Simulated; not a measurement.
**Sc started on a Sr site and a Hf vacancy, 3.56 Å apart on the ideal sites in cubic perovskite SrHfO3, 39 atoms, charge +1**

Level of theory: DFT, PBEsol, PAW, plane waves.

Command:

```sh
dft run in.yaml --threads 8 --pin off --max-ram 118750MiB --runs-dir r --events-out ev --progress --plain --backend cuda --devices 0, --max-vram 170GiB
```

The input less its lattice and atoms (starting moments on atoms near the defect: 2 μB in all):

```yaml
crystal:
  symmetry: { detect: false }
kpoints:
  mp_grid: { grid: [1, 1, 1], shift: [0.25, 0.25, 0.25] }
hamiltonian:
  xc: pbesol
total_charge: 1
magnetization:
  spin_polarized: true
  initial_magnetization: 2
  spin_locking: { lock_magnetization: hard }
scf:
  occupations: { method: fermi_dirac, width: 0.01 }
relax:
  f_tol: 0.03
  max_steps: 80
  escape_saddle: false
  adjacent_minimum: "off"
output:
  forces: true
  eigenvalues: true
  populations: true
  charged_corrections: { epsilon: 26 }
```

Start:

```
Sr Sc Hf O
1.0
     8.21113    0.00000    0.00000
     0.00000    8.21113    0.00000
     0.00000    0.00000    8.21113
Sr Sc Hf O
7 1 7 24
Cartesian
  8.2080 8.1832 8.2078
  0.0055 8.1767 4.1061
  8.1635 4.1116 8.2035
  8.1913 4.1304 4.1132
  4.1028 0.0004 8.1789
  4.1025 0.0544 4.1120
  4.1129 4.1158 0.0067
  4.1320 4.1237 4.0686
  2.0496 2.0551 6.1437
  2.0439 6.1672 2.0365
  2.0633 6.1447 6.2021
  6.1911 2.0445 2.0791
  6.1597 2.0580 6.1562
  6.1808 6.1612 2.0695
  6.1672 6.1265 6.1827
  2.0682 2.0509 8.2093
  2.0660 2.0153 4.1362
  2.1102 6.1373 8.1902
  2.0640 6.1348 4.0857
  6.1862 2.0445 8.2032
  6.1647 2.0583 4.0979
  6.1636 6.1612 8.1935
  6.1472 6.1805 4.1103
  0.0151 2.0884 2.0681
  8.1846 2.0242 6.1710
  8.1920 6.1332 2.0893
  8.1965 6.1507 6.1852
  4.0961 2.0578 2.0455
  4.1040 2.0411 6.1663
  4.0895 6.1578 2.0453
  4.1127 6.1703 6.1684
  2.0294 0.0461 2.0239
  2.0691 0.0003 6.1806
  2.0415 4.0936 2.0601
  2.0561 4.1048 6.1560
  6.1573 8.1935 2.0312
  6.1667 8.2052 6.1405
  6.1698 4.0578 2.0416
  6.1583 4.0983 6.1698
```

Steps:

| step | energy less the first (eV) | largest force component (eV/Å) |
| --- | --- | --- |
| start | 0.000 | 1.453 |
| 1 | -1.374 | 1.012 |
| 2 | -2.088 | 1.772 |
| 3 | -2.924 | 1.932 |
| 4 | -3.660 | 1.252 |
| 5 | -4.077 | 0.614 |
| 6 | -4.389 | 0.320 |
| 7 | -4.643 | 0.494 |
| 8 | -4.974 | 0.603 |
| 9 | -5.440 | 0.497 |
| 10 | -5.790 | 0.361 |
| 11 | -6.021 | 0.278 |
| 12 | -6.065 | 0.312 |
| 13 | -6.128 | 0.207 |
| 14 | -6.133 | 0.088 |
| 15 | -6.137 | 0.036 |
| 16 | -6.138 | 0.050 |
| 17 | -6.140 | 0.044 |
| 18 | -6.142 | 0.138 |
| 19 | -6.144 | 0.068 |
| 20 | -6.148 | 0.018 |
| 21 | -6.148 | 0.040 |
| 22 | -6.149 | 0.019 |

A structure on the way, about -2.09 eV from the start:

```xyz
39
Lattice="8.2111 0.0000 0.0000 0.0000 8.2111 0.0000 0.0000 0.0000 8.2111" Properties=species:S:1:pos:R:3 pbc="T T T"
Sr    0.0868    0.1196    0.0592
Sr    0.0992    0.0799    4.0585
Sr    0.0720    3.9807    0.0771
Sr    0.1163    4.0135    4.0259
Sr    4.0143    0.1077    0.0553
Sr    4.0063    0.1174    4.0452
Sr    4.0069    3.9971    0.0929
Sc    3.8917    3.9665    3.8083
Hf    2.0687    2.0574    6.1361
Hf    2.0687    6.1383    2.0697
Hf    2.0682    6.1480    6.1815
Hf    6.1577    2.0707    2.0727
Hf    6.1659    2.0503    6.1647
Hf    6.1695    6.1747    2.0646
Hf    6.1645    6.1519    6.1737
O     2.0557    2.0520    8.1386
O     2.1730    2.1336    4.1492
O     2.0937    6.1114    0.0065
O     2.1206    6.0921    4.1119
O     6.1534    2.0660    0.0046
O     6.0997    2.1133    4.1101
O     6.1537    6.1403    0.0079
O     6.0974    6.0931    4.1013
O     8.1479    2.0920    2.0649
O     0.0060    2.0509    6.1435
O     0.0030    6.1176    2.0846
O     0.0109    6.1440    6.1539
O     4.1380    2.1852    2.1856
O     4.1151    2.0870    6.1248
O     4.1106    6.0680    2.1206
O     4.1081    6.1155    6.1139
O     2.0373    8.1361    2.0249
O     2.0692    8.2055    6.1508
O     2.1713    4.1321    2.1916
O     2.1031    4.1047    6.0982
O     6.1435    0.0048    2.0537
O     6.1508    0.0028    6.1285
O     6.0868    4.1136    2.1000
O     6.1221    4.1017    6.1138
```

End:

```xyz
39
Lattice="8.2111 0.0000 0.0000 0.0000 8.2111 0.0000 0.0000 0.0000 8.2111" Properties=species:S:1:pos:R:3 pbc="T T T"
Sr    0.0230    8.1323    8.1345
Sr    0.1627    8.1376    4.0693
Sr    0.1505    3.8958    0.0360
Sr    0.0252    3.9628    3.9293
Sr    3.7755    0.3188    0.3292
Sr    4.0585    0.1585    4.2235
Sr    4.1841    4.3011    8.0597
Sc    3.3440    3.6097    2.9472
Hf    2.1103    2.0999    6.1874
Hf    2.0020    6.1996    2.0613
Hf    2.0834    6.1436    6.1505
Hf    6.1380    2.0441    1.9769
Hf    6.2063    2.0651    6.1839
Hf    6.1165    6.1300    2.0980
Hf    6.2183    6.1612    6.1332
O     1.7007    1.7257    8.1215
O     2.5408    2.3719    4.2403
O     2.3032    6.4523    0.0399
O     1.7413    5.9161    4.1494
O     6.6348    1.8644    0.0114
O     5.8935    2.1611    4.0766
O     5.9015    6.3069    0.0282
O     6.5385    6.0869    4.1130
O     8.0290    1.8365    2.6796
O     0.0484    2.2563    5.8273
O     8.1716    6.5399    1.8809
O     0.0450    6.1026    6.5340
O     4.1979    2.5093    1.6001
O     4.1820    1.8743    6.5308
O     4.0547    5.5266    2.2978
O     4.1502    6.3283    5.9985
O     2.4163    8.1002    2.4451
O     1.9665    0.0140    5.8692
O     1.7125    4.1482    1.9861
O     2.1682    4.1308    6.5753
O     5.6577    8.1951    2.1432
O     6.4509    0.0163    6.0146
O     6.5579    4.1191    1.8589
O     6.1771    4.1169    6.4494
```

The run converged.

Time: 24 s of wall time on one NVIDIA GB200 with 8 processor threads, on a host shared with other runs; peak host memory 1.8 GiB.

How much energy did the relaxation gain, and which atom moved most?

6.15 eV in 22 steps, from a start with small random displacements (the gain also holds any tilting of the ideal host); atom 8 (Sc) moved 1.46 Å, the median atom 0.34 Å (drift of the whole cell removed).

The moment started at 2 μB and ended at 2.0 μB; no other spin state is shown. The one k point has no symmetry partners, which can distort the end along one axis.
